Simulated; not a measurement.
Ga2AsP, ordered on the wurtzite lattice (P3m1) with 8 atoms a cell at its r2SCAN geometry, run at 2 levels of theory. The calculation is spin-unpolarised, and the structure need not be a phase that has been made.

The HSE06 input:
```yaml
crystal:
  lattice:
    - [3.9185692404, 0.0, 0.0]
    - [-1.9592846202, 3.3935805087, 0.0]
    - [0.0, 0.0, 12.9193121595]
  atoms:
    - { symbol: P, position: [0.6666666667, 0.3333333333, -0.003295984] }
    - { symbol: As, position: [0.6666666667, 0.3333333333, 0.5026442074] }
    - { symbol: P, position: [0.3333333333, 0.6666666667, 0.753016937] }
    - { symbol: As, position: [0.3333333333, 0.6666666667, 0.2463096974] }
    - { symbol: Ga, position: [0.6666666667, 0.3333333333, 0.8127888383] }
    - { symbol: Ga, position: [0.6666666667, 0.3333333333, 0.3128867225] }
    - { symbol: Ga, position: [0.3333333333, 0.6666666667, 0.5696357118] }
    - { symbol: Ga, position: [0.3333333333, 0.6666666667, 0.0560138697] }
kpoints:
  mp_grid: { grid: [6, 6, 2] }
  band_path:
    path:
      - [0.0, 0.0, 0.0]
      - [0.5, 0.0, 0.0]
      - [0.3333333333, 0.3333333333, 0.0]
      - [0.0, 0.0, 0.5]
      - [0.5, 0.0, 0.5]
      - [0.3333333333, 0.3333333333, 0.5]
    npoints: 1
hamiltonian:
  xc: hse06
scf:
  occupations: { method: fixed }
  n_extra_bands: 6
output:
  forces: true
  stress: true
  eigenvalues: true
```

Main results, then, where recorded, the levels near the gap in eV from the Fermi energy (columns number the bands from 0), one row a point of the path (Γ, M, K, A, L, H):
```
Crystal: 8 atoms, lattice volume = 171.801 Å³
Symmetry: 6 space group operations
Space group: P3m1 (ITA 156)
```
```
Basis set: ecut = 420 eV, 3415 PW (Γ)
k-points: 14 of 72 (time reversal used)
Exchange kernel: α = 0.2500, screened, ω = 0.2079 Å⁻¹, Wigner–Seitz truncation, v(0) = 1046.7106 eV·Å³, q-mesh 6×6×2
hybrid outer 1: dexx = +4.226e-2 eV, tail = 2.04e-4 eV
hybrid outer 2: dexx = +5.892e-6 eV, tail = 1.17e-7 eV, Δε = 3.36e-3 eV, ΔF = 7.47e-3 eV/Å
hybrid outer 3: dexx = +3.284e-9 eV, tail = 2.31e-9 eV, Δε = 9.20e-5 eV, ΔF = 9.76e-5 eV/Å
hybrid SCF converged: 3 outer / 18 inner (+5 warm-up)
Free energy (F): -26364.244992 eV
Fermi energy:    7.450315 eV
--- Forces (eV/Å), atoms counted from 1 ---
  atom   1  P       0.00000      0.00000      0.00950
  atom   2  As      0.00000      0.00000      0.00286
  atom   3  P       0.00000      0.00000      0.02089
  atom   4  As      0.00000      0.00000    -0.00687
  atom   5  Ga      0.00000      0.00000    -0.01448
  atom   6  Ga      0.00000      0.00000      0.00090
  atom   7  Ga      0.00000      0.00000      0.00460
  atom   8  Ga      0.00000      0.00000    -0.01729
--- Stress (GPa, compression-positive) ---
        0.665113       0.000000       0.000000
        0.000000       0.665113       0.000000
        0.000000       0.000000       0.543492
  P = ⅓ Tr σ = 0.6246 GPa (6.246 kbar)
```
```tsv
band_42	band_43	band_44	band_45	band_46	band_47	band_48
-0.737	-0.348	0.000	0.000	1.581	1.913	2.482
-2.474	-2.465	-2.329	-1.396	1.854	2.049	2.119
-3.501	-3.220	-2.023	-2.022	2.697	2.898	2.898
-0.510	-0.510	-0.105	-0.105	1.660	2.059	2.879
-2.364	-2.148	-1.904	-1.595	1.935	2.112	2.161
-2.934	-2.911	-2.689	-2.670	3.471	3.536	4.044
```

With HSE06 the gap is 1.58 eV and direct, at Γ.

PBE0. Against the first input these blocks differ (the band path and keys that only write files left aside):
```yaml
hamiltonian:
  xc: pbe0
```

```
Basis set: ecut = 420 eV, 3415 PW (Γ)
k-points: 14 of 72 (time reversal used)
Exchange kernel: α = 0.2500, full range, Wigner–Seitz truncation, v(0) = 18366.9794 eV·Å³, q-mesh 6×6×2
hybrid outer 1: dexx = +5.818e-2 eV, tail = 2.53e-4 eV
hybrid outer 2: dexx = +1.137e-5 eV, tail = 1.89e-7 eV, Δε = 3.42e-3 eV, ΔF = 4.19e-3 eV/Å
hybrid outer 3: dexx = +4.674e-9 eV, tail = 4.59e-9 eV, Δε = 1.42e-4 eV, ΔF = 9.24e-5 eV/Å
hybrid SCF converged: 3 outer / 18 inner (+5 warm-up)
Free energy (F): -26364.673616 eV
Fermi energy:    7.121228 eV
--- Forces (eV/Å), atoms counted from 1 ---
  atom   1  P       0.00000      0.00000      0.00670
  atom   2  As      0.00000      0.00000      0.00403
  atom   3  P       0.00000      0.00000      0.01901
  atom   4  As      0.00000      0.00000    -0.00656
  atom   5  Ga      0.00000      0.00000    -0.01200
  atom   6  Ga      0.00000      0.00000     0.00000
  atom   7  Ga      0.00000      0.00000      0.00463
  atom   8  Ga      0.00000      0.00000    -0.01571
--- Stress (GPa, compression-positive) ---
        0.440591       0.000000       0.000000
        0.000000       0.440591       0.000000
        0.000000       0.000000       0.327395
  P = ⅓ Tr σ = 0.4029 GPa (4.029 kbar)
```
```tsv
band_42	band_43	band_44	band_45	band_46	band_47	band_48
-0.749	-0.343	0.000	0.000	2.220	2.525	3.123
-2.516	-2.501	-2.368	-1.421	2.508	2.693	2.765
-3.569	-3.287	-2.051	-2.050	3.348	3.559	3.560
-0.521	-0.521	-0.107	-0.107	2.301	2.697	3.517
-2.405	-2.181	-1.937	-1.622	2.590	2.757	2.811
-2.988	-2.963	-2.735	-2.715	4.136	4.198	4.727
```

The PBE0 gap is direct at Γ: 2.22 eV. The mean stress, +0.4 GPa, is small, and the program warns that its thresholds are loose for a hybrid's stress.

Totals of different functionals can't be compared.

Spin-orbit coupling is left out.

The meshes of the hybrids are coarse, so their gaps aren't converged to the digits shown.

Wall times with 8 atoms in the input: PBE band structure, 32 s on 2 threads; r2SCAN relaxation, 42 s on 2 threads; PBE relaxation, 93 s on 2 threads; PBE0 single point, 98 s on one NVIDIA H100 GPU, with 2 threads; HSE06 single point, 2 min on one NVIDIA H100 GPU, with 2 threads. They ran on 2 threads of AMD EPYC 7R13 (Zen 3), plus one NVIDIA H100 GPU for 2 of the runs. This isn't a like-for-like benchmark. The hosts were shared with other jobs. The program was a development build.
